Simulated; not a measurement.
# MnPt5P (P4/mmm): magnetic orders compared

One table from this session's results is given with a row withheld; the runs are named, their logs left out.

Program: an electronic-structure code. Level of theory: DFT PBE, scalar-relativistic, plane waves, PAW. These are calculated values, not measurements.

**The starting structure**

The structure is tetragonal, space group P4/mmm (No. 123). Conventional cell: a = 3.936 Å, b = 3.936 Å, c = 6.959 Å, α = 90.00°, β = 90.00°, γ = 90.00°. Around Pt (site symmetry 4/mmm) lie 4 Mn at 2.78 Å and 8 Pt at 2.82 Å. Pt (site symmetry 2mm) has 2 P at 2.45 Å and 7 Pt at 2.78 to 2.92 Å and 2 Mn at 2.82 Å as nearest neighbours. Mn (site symmetry 4/mmm) is surrounded by 12 Pt at 2.78 to 2.82 Å. Around P (site symmetry 4/mmm) lie 8 Pt at 2.45 Å.

Coordinates:

```cif
data_structure
_symmetry_space_group_name_H-M 'P4/mmm'
_symmetry_Int_Tables_number 123
_cell_length_a 3.9365
_cell_length_b 3.9365
_cell_length_c 6.9589
_cell_angle_alpha 90.000
_cell_angle_beta 90.000
_cell_angle_gamma 90.000
_cell_volume 107.83
loop_
_atom_site_label
_atom_site_type_symbol
_atom_site_symmetry_multiplicity
_atom_site_Wyckoff_symbol
_atom_site_fract_x
_atom_site_fract_y
_atom_site_fract_z
_atom_site_occupancy
Pt1 Pt 1 a 0.00000 0.00000 0.00000 1
Pt2 Pt 4 i 0.00000 0.50000 0.28984 1
Mn1 Mn 1 c 0.50000 0.50000 0.00000 1
P1 P 1 b 0.00000 0.00000 0.50000 1
```

An earlier run at PBE left this cell at 15.405 Å³/atom and 0.01 GPa (10×10×6 mesh).

Set-up of the first run:

The input, input.yaml:

```yaml
crystal:
  lattice:
    - [3.9364872253, 3.9364872253, 0.0]
    - [-3.9364872253, 3.9364872253, 0.0]
    - [0.0, 0.0, 6.9588768657]
  atoms:
    - { symbol: Pt, position: [0.0, 0.0, 0.0] }
    - { symbol: Pt, position: [0.25, 0.25, 0.2898372917] }
    - { symbol: Pt, position: [0.25, 0.25, 0.7101627083] }
    - { symbol: Pt, position: [0.25, -0.25, 0.2898372917] }
    - { symbol: Pt, position: [0.25, -0.25, 0.7101627083] }
    - { symbol: Mn, position: [0.5, 0.0, 0.0], spin: 3.5 }
    - { symbol: P, position: [0.0, 0.0, 0.5] }
    - { symbol: Pt, position: [0.5, 0.5, 0.0] }
    - { symbol: Pt, position: [0.75, 0.75, 0.2898372917] }
    - { symbol: Pt, position: [0.75, 0.75, 0.7101627083] }
    - { symbol: Pt, position: [0.75, 0.25, 0.2898372917] }
    - { symbol: Pt, position: [0.75, 0.25, 0.7101627083] }
    - { symbol: Mn, position: [1.0, 0.5, 0.0], spin: 3.5 }
    - { symbol: P, position: [0.5, 0.5, 0.5] }
basis:
  ecutwfc: 420
  ecutrho_ratio: 4
kpoints:
  mp_grid: { grid: [6, 6, 4] }
hamiltonian:
  xc: pbe
scf:
  occupations: { method: gaussian, width: 0.05 }
  lower_state_search: "off"
output:
  forces: true
  stress: true
  eigenvalues: true
  populations: true
magnetization:
  spin_polarized: true
```

Command:

```sh
$ dft run input.yaml --threads 4 --pin off --max-ram 10240MiB --backend cpu --events-out ev --progress --plain --runs-dir out
```

Among the steps run: Ferromagnetic, larger cell; Antiferromagnetic, propagation vector (1/2, 1/2, 0); Antiferromagnetic, propagation vector (1/2, 1/2, 1/2); Antiferromagnetic, propagation vector (0, 0, 1/2); Antiferromagnetic, propagation vector (0, 1/2, 0); Antiferromagnetic, propagation vector (0, 1/2, 1/2); No spin polarisation.

One of the session's tables, all rows but one given; the rest of the session is left out.

It belongs to the step «The orders side by side». 

| order | above the lowest (meV/atom) | largest moment (μB) | pressure (GPa) |
| --- | --- | --- | --- |
| ferromagnetic | ? | ? | ? |
| antiferromagnetic, propagation vector (1/2, 1/2, 0) | 11.5 | 4.01 | 0.4 |
| antiferromagnetic, propagation vector (1/2, 1/2, 1/2) | 11.3 | 3.99 | 0.3 |
| antiferromagnetic, propagation vector (0, 0, 1/2) | 4.3 | 3.97 | 0.1 |
| antiferromagnetic, propagation vector (0, 1/2, 0) | 6.8 | 3.98 | 0.1 |
| antiferromagnetic, propagation vector (0, 1/2, 1/2) | 4.6 | 3.97 | 0.0 |
| no spin polarisation | 303.1 | 0.00 | -5.0 |

Estimate the missing values for ferromagnetic.

As computed: above the lowest (meV/atom): 0.0; largest moment (μB): 3.96; pressure (GPa): 0.0. In the column «above the lowest (meV/atom)» it is the lowest.

The first row is the run of the earlier session that started with parallel moments (-9610.3565 eV/atom).

Limits of these values: Only these orders were tried, at zero temperature; the one found in experiment may not be among them.

Wall time of the runs with 7 to 14 atoms in the input, where recorded: PBE single point (11 runs), 19 s to 3.2 min each; PBE cell relaxation (2 runs), 5.8 to 6.1 min each. They ran on 4 threads of AMD EPYC (Zen 3). The times give a sense of scale, and aren't a controlled comparison. The hosts were shared, and the program was a development build.
